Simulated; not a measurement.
Computed with DFT PBE, scalar-relativistic, plane waves, PAW. All cells share a 420 eV cutoff and Γ-centred k meshes spaced at most about 0.3 Å⁻¹ (about 0.25 or finer for metals, 2π included). No spin polarisation in the final relaxations.

These are static total energies at zero pressure.

Two forms of Ta5TiN6 were relaxed alike.

A. Space group P4/mmm (No. 123), tetragonal, a = 3.109 Å, c = 13.163 Å. Ti has 6 N at 2.16–2.20 Å and 8 Ta at 3.05 Å; Ta on a site of symmetry 4/mmm is surrounded by 6 N at 2.20–2.22 Å and 12 Ta at 3.11–3.12 Å; Ta on a site of symmetry 4mm is surrounded by 6 N at 2.20–2.22 Å and 12 Ta at 3.11–3.14 Å; around Ta on a second site of symmetry 4mm lie 6 N at 2.12–2.25 Å, 4 Ti at 3.05 Å and 8 Ta at 3.11–3.14 Å; around N on a site of symmetry 4mm lie 6 Ta at 2.20–2.25 Å; 3 more sites not described.

B. Space group P6/mmm (No. 191), hexagonal, a = 5.256 Å, c = 5.854 Å. Around Ti lie 6 N at 2.63 Å, 2 Ta at 2.93 Å and 12 Ta at 3.36 Å; Ta on a site of symmetry 6/mmm has 6 N at 2.63 Å and 2 Ti at 2.93 Å; Ta on a site of symmetry 3m is surrounded by 6 N at 2.10–2.12 Å, 5 Ta at 2.90–3.03 Å, 3 Ti at 3.36 Å and 3 Ta at 3.37 Å; around N on its first site lie 4 Ta at 2.10 Å, 4 N at 2.63 Å and 2 Ti at 2.63 Å; around N on its second site lie 4 Ta at 2.12 Å, 4 N at 2.63 Å and 2 Ta at 2.63 Å.

Question: Which would you expect to be lower, and how large is the difference?

Answer: A is lower, by 203 meV/atom. A has Ti and Ta ordered on rock salt sites, space group P4/mmm (No. 123), 10.6 Å³/atom and no gap on its mesh; B has space group P6/mmm (No. 191), 11.7 Å³/atom and no gap. The denser one is the lower, and pressure would at first widen the difference. Both come from invented guesses.

These runs have no spin–orbit coupling, which can matter for Ta. Cells relaxed within their symmetry can be saddle points.

Timing: of two of the runs behind this (PBE cell relaxation; inputs of 12 atoms), the shorter needed 2.4 min of wall time and the longer 4.3 min, on one thread of Arm Neoverse V2. Launch command: `dft run input.yaml --threads 1 --pin off --max-ram 2560MiB --backend cpu --events-out ev --progress --plain --runs-dir out`. The hosts were shared, so the times are rough. The program was a development build.
